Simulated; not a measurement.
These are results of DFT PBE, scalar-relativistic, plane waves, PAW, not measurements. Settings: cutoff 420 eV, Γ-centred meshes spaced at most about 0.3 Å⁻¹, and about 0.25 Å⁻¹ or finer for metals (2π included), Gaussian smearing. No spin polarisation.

All energies are static (0 K, no zero-point motion).

Problem. Order these relaxed structures of BeBr₃ by energy, lowest first, with the energy over the lowest of them.
A.

```
Be Br
1.0
     5.16449    0.00000    0.00000
    -2.58225    4.47258    0.00000
     0.00000    0.00000    4.36085
Be Br
1 3
Direct
  0.00000 0.00000 0.00000
  0.00000 0.00000 0.50000
  0.33333 0.66667 0.00000
  0.66667 0.33333 0.00000
```

B.

```
Be Br
1.0
    -1.95886    1.95886    7.44701
     1.95886   -1.95886    7.44701
     1.95886    1.95886   -7.44701
Be Br
1 3
Direct
  0.00000 0.00000 0.00000
  0.50000 0.50000 0.00000
  0.25000 0.75000 0.50000
  0.75000 0.25000 0.50000
```

Solution. A (0 meV/atom), B (466 meV/atom). Forms: A P6/mmm; B I4/mmm. Counting Br atoms around Be (those within 1.25 times the shortest such distance or 1.15 times the sum of covalent radii; the shortest distance is added where it is long for a bond): A has Be 2; B has Be 4 from 2.8 Å. Both come from invented guesses. The lowest form computed isn't among them: it has space group P6_3/mmc (No. 194), 40.7 Å³/atom and lies 0.30 eV/atom below the best shown.

No dispersion correction is applied, so the spacing and binding between layers, chains or molecules are poorly described (P6/mmm, I4/mmm), and this can change margins and order among such cells. In P6/mmm, I4/mmm an odd number of electrons in the primitive cell allows no gap without spin; a larger cell or a magnetic state could open one. Cells relaxed within their symmetry can be saddle points. Some candidate types were left out of the draw beforehand, so a known form may be missing.
